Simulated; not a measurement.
Method: DFT PBE, scalar-relativistic, plane waves, PAW. Several structures of Sn3F2 were relaxed, and the powder pattern of one of them was computed from 10° to 70° in 2θ (λ = 1.5406 Å; lines under 1 % are left out).

Cu Kα1 powder pattern (kinematic, no thermal factors).
2θ (°) (relative intensity): 14.81 (31), 21.00 (20), 28.29 (2), 29.87 (77), 32.08 (11), 33.49 (20), 35.50 (100), 37.11 (7), 38.36 (3), 41.61 (6), 42.75 (22), 44.13 (3), 44.40 (15), 45.48 (1), 48.09 (3), 52.06 (5), 53.26 (4), 54.20 (2), 54.43 (3), 55.37 (4), 56.74 (46), 58.53 (7), 60.73 (2), 62.05 (10), 62.26 (2), 62.89 (2), 63.33 (6), 64.19 (2), 67.09 (15), 67.32 (3), 69.14 (4)

Question: Which structure gives it?
1.

```
Sn F
1.0
     3.66510    0.00000    0.00000
    -1.83255    3.17407    0.00000
     0.00000    0.00000   12.00700
Sn F
3 2
Direct
  0.00000 0.00000 0.00000
  0.33333 0.66667 0.60098
  0.66667 0.33333 0.39902
  0.66667 0.33333 0.90378
  0.33333 0.66667 0.09622
```

2.

```
Sn F
1.0
     8.45405    0.00000    0.00000
     0.00000    8.45405    0.00000
     0.00000    0.00000    3.15163
Sn F
6 4
Cartesian
  6.4653 2.2383 1.5758
  1.9887 6.2157 1.5758
  2.2383 1.9887 1.5758
  6.2157 6.4653 1.5758
  0.0000 0.0000 0.0000
  4.2270 4.2270 0.0000
  3.1822 7.4093 0.0000
  5.2718 1.0448 0.0000
  1.0448 3.1822 0.0000
  7.4093 5.2718 0.0000
```

3.

```
Sn F
1.0
    -1.88307    1.88307    7.45531
     1.88307   -1.88307    7.45531
     1.88307    1.88307   -7.45531
Sn F
3 2
Direct
  0.35927 0.35927 0.00000
  0.64073 0.64073 0.00000
  0.00000 0.00000 0.00000
  0.75000 0.25000 0.50000
  0.25000 0.75000 0.50000
```

Answer: 2. Its strongest line, at 2θ = 35.50°, has d = λ/(2 sin θ) = 2.527 Å and is the (2 0 1) reflection of the conventional P4/mbm cell with a = 8.454 Å, c = 3.152 Å. The others have their strongest lines at 29.1° (1); 29.7° (3).

The cells needn't be stable.
